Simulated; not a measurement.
Input

```yaml
crystal:
  lattice:
    - [2.2672586491, 1.3090023913, 4.1166667488]
    - [-2.2672586491, 1.3090023913, 4.1166667488]
    - [0.0, -2.6180047827, 4.1166667487]
  atoms:
    - { symbol: Bi, position: [0.2317091399, 0.2317091399, 0.2317091399] }
    - { symbol: Bi, position: [0.7682908601, 0.7682908601, 0.7682908601] }
hamiltonian:
  xc: r2scan
  pseudopotentials:
    kind: paw
    paw:
      Bi: "pseudopotentials/Bi.paw"
basis:
  ecutwfc: 250
  fft_grid_basis: typed
kpoints:
  mp_grid: { grid: [9, 9, 9], shift: [0, 0, 0] }
magnetization:
  spin_polarized: false
scf:
  occupations: { method: fermi_dirac, width: 0.1 }
  lower_state_search: "off"
output:
  stress: true
  write_density: true
  write_potential: true
  elf: true
  volumetric_format: npy
```

Terminal output

```
Warning: basis.ecutwfc = 250 eV is below the records' recommended 500 eV, and the density's cutoff is lower with it unless basis.ecutrho_ratio is high enough to keep the records' density cutoff: compare with a run at a higher cutoff
Engine: dft, aarch64-unknown-linux-gnu
Pseudopotentials: kind: paw
Pseudopotential: Bi, paw, valence charge 15, recommended cutoff 500 eV (meta_gga) 
Functional definition: r2SCAN
  parameter k0 = 0.174
  parameter k1 = 0.065
  parameter a1 = 4.9479
  exchange = r2scan_x(k0 = k0, k1 = k1, a1 = a1)
  correlation = r2scan_c
Crystal: 2 atoms, lattice volume = 73.306 Å³
Basis set: ecut = 250 eV, 665 PW (Γ), exchange–correlation on 108×108×108 points (64 copies of the dense FFT grid, shifted against one another)
Bands: 19, of which v1, the nominal top of the filled ones, is band 15 counted from 1 (14 counted from 0)
Symmetry: 12 space group operations
Space group: R-3m (ITA 166), of the structure as read, at distance tolerance 4.2e-5 Å
k-points: 85 of 729
Non-local potential: Bi, projectors of the file, l = 0: 2, l = 1: 2, l = 2: 2, l = 3: 2
PAW form: soft (Blöchl's): semilocal exchange-correlation on the pseudo side does not see the compensation charge
PAW frozen core: Bi, regenerated for the run's functional (the file was generated under x = pbe(κ = 0.804, μ = 0.2195149727645171), c = pbe(β = 0.06672455060314922))
PAW one-centre angular grid: Bi, 590 points (default); XC on 160 Gauss nodes
Initial density: superposition of atomic densities (neutral atoms: chi_scale 0, normalization atom), corrected by the library's trained network
Initial wavefunctions: pseudopotential atomic-orbital guess
Functional: x = r2scan, c = r2scan; τ floored in thin density (d = 2e-4 eV/Å³)
SCF iter   1: F=-24819.822900 eV  HF=-24819.817518 eV  |F-HF|=5.38e-3  |Δ(HF+E_count)|=         —  Δρ=1.16e-2  dr2=3.52e-2  dr2_τ=3.44e-2  ethr=1.77e-3  ⟨swp⟩=5.5  Hψ=7403  notcnv=0
SCF iter   2: F=-24819.834717 eV  HF=-24819.832860 eV  |F-HF|=1.86e-3  |Δ(HF+E_count)|=   1.53e-2  Δρ=5.48e-3  dr2=6.99e-3  dr2_τ=5.46e-4  ethr=1.17e-4  ⟨swp⟩=2.9  Hψ=4232  notcnv=0
SCF iter   3: F=-24819.836314 eV  HF=-24819.835970 eV  |F-HF|=3.43e-4  |Δ(HF+E_count)|=   3.11e-3  Δρ=1.09e-3  dr2=3.40e-4  dr2_τ=3.39e-5  ethr=2.33e-5  ⟨swp⟩=2.0  Hψ=3231  notcnv=0
SCF iter   4: F=-24819.836397 eV  HF=-24819.836387 eV  |F-HF|=9.33e-6  |Δ(HF+E_count)|=   4.17e-4  Δρ=1.85e-4  dr2=2.29e-5  dr2_τ=4.19e-7  ethr=1.13e-6  ⟨swp⟩=2.0  Hψ=2382  notcnv=0
SCF iter   5: F=-24819.836387 eV  HF=-24819.836385 eV  |F-HF|=1.86e-6  |Δ(HF+E_count)|=   2.27e-6  Δρ=7.04e-5  dr2=5.42e-6  dr2_τ=4.76e-8  ethr=7.64e-8  ⟨swp⟩=2.0  Hψ=2041  notcnv=0
SCF iter   6: F=-24819.836388 eV  HF=-24819.836389 eV  |F-HF|=7.20e-8  |Δ(HF+E_count)|=   3.37e-6  Δρ=1.98e-5  dr2=4.30e-7  dr2_τ=6.26e-9  ethr=1.81e-8  ⟨swp⟩=3.0  Hψ=3052  notcnv=0
SCF iter   7: F=-24819.836389 eV  HF=-24819.836389 eV  |F-HF|=3.32e-9  |Δ(HF+E_count)|=   1.93e-8  Δρ=4.79e-6  dr2=2.95e-8  dr2_τ=1.79e-10  ethr=3.33e-10  ⟨swp⟩=9.7  Hψ=11668  notcnv=0
SCF 1 converged in 7 iterations: F = -24819.836389 eV  dr2 = 2.95e-8
SCF converged after 7 iterations
Free energy (F): -24819.836389 eV
Harris-Foulkes:  -24819.836389 eV  (|F-HF|=3.32e-9)
Internal energy: -24819.829138 eV  (E = F + TS)
E sigma→0 (E₀):  -24819.832763 eV
Entropy (-TS):   -0.007251 eV (-3.626 meV/atom)
Fermi energy:    9.194699 eV
--- Per-component energies (eV) ---
  E_band       = -256.760447
  E_kinetic    = 616.242291
  E_local      = -3182.738392  (includes V_loc(G=0)·N_el)
  E_nonlocal   = 1104.091412
  E_hartree    = 1042.993994
  E_xc         = -283.126581
  E_vxc        = -315.115722  (∫ρ·V_xc dr)
  E_paw        = -21372.903318  (= ΣΔE_a)
  E_vpaw       = -587.224153  (= ΣTr[D̂ρ^β])
  E_aug_tail   = -0.010835  (compensation charges beyond the density's cutoff)
  E_vtau       = 22.008506  (kinetic-family band-sum trace: ∫τ·v_τ [+ j·A + Jᵃ·Aᵃ] dr)
  E_ewald      = -2746.128802
  E_core_change = 1.751094  (= ΣΔE_core)
  E_smearing   = -0.007251  (= −TS)
  E_closure    = 0.000000  (closes the sum)
  Σ components = -24819.836389   (vs F -24819.836389, Δ=0.00e0)
--- Stress (GPa, compression-positive) ---
        0.493878       0.000000      -0.000000
        0.000000       0.493878      -0.000000
       -0.000000      -0.000000       0.618476
  P = ⅓ Tr σ = 0.5354 GPa (5.354 kbar)
--- Band table (eV; the first three rows and the last of 85) ---
  k-point 0: bands = ["-14.7758", "-14.7758", "-14.6113", "-14.6113", "-14.5693", "-14.4473", "-14.4473", "-14.3863", "-14.3100", "-14.3100", "-4.4150", "1.2632", "7.4295", "7.9324", "7.9324", "11.4921", "12.0743", "12.0743", "15.1988"]
  k-point 1: bands = ["-14.7591", "-14.7589", "-14.5963", "-14.5876", "-14.5511", "-14.4403", "-14.4201", "-14.4158", "-14.3068", "-14.2975", "-4.2960", "1.0083", "7.5015", "7.8695", "7.9067", "11.3767", "11.6163", "11.8624", "14.6983"]
  k-point 2: bands = ["-14.7285", "-14.7061", "-14.6018", "-14.5534", "-14.5352", "-14.4433", "-14.4372", "-14.4158", "-14.3473", "-14.3291", "-3.9447", "0.3304", "7.4938", "7.8238", "7.9437", "10.5014", "11.1704", "11.3440", "14.5918"]
  k-point 84: bands = ["-14.6639", "-14.6470", "-14.5974", "-14.5920", "-14.5713", "-14.4464", "-14.4093", "-14.4085", "-14.4035", "-14.3913", "-3.2994", "-0.9717", "6.8397", "8.0859", "8.7475", "9.9760", "10.6069", "11.8278", "15.9055"]
```

Command:

```sh
dft run input.yaml --threads 2 --pin off --max-ram 5120MiB --backend cpu --events-out ev --progress --plain --runs-dir out
```

On 2 threads of Arm Neoverse V1 (shared host) this took about 4.8 s of wall time and 9.1 s of CPU time, with 0.41 GiB at the peak.
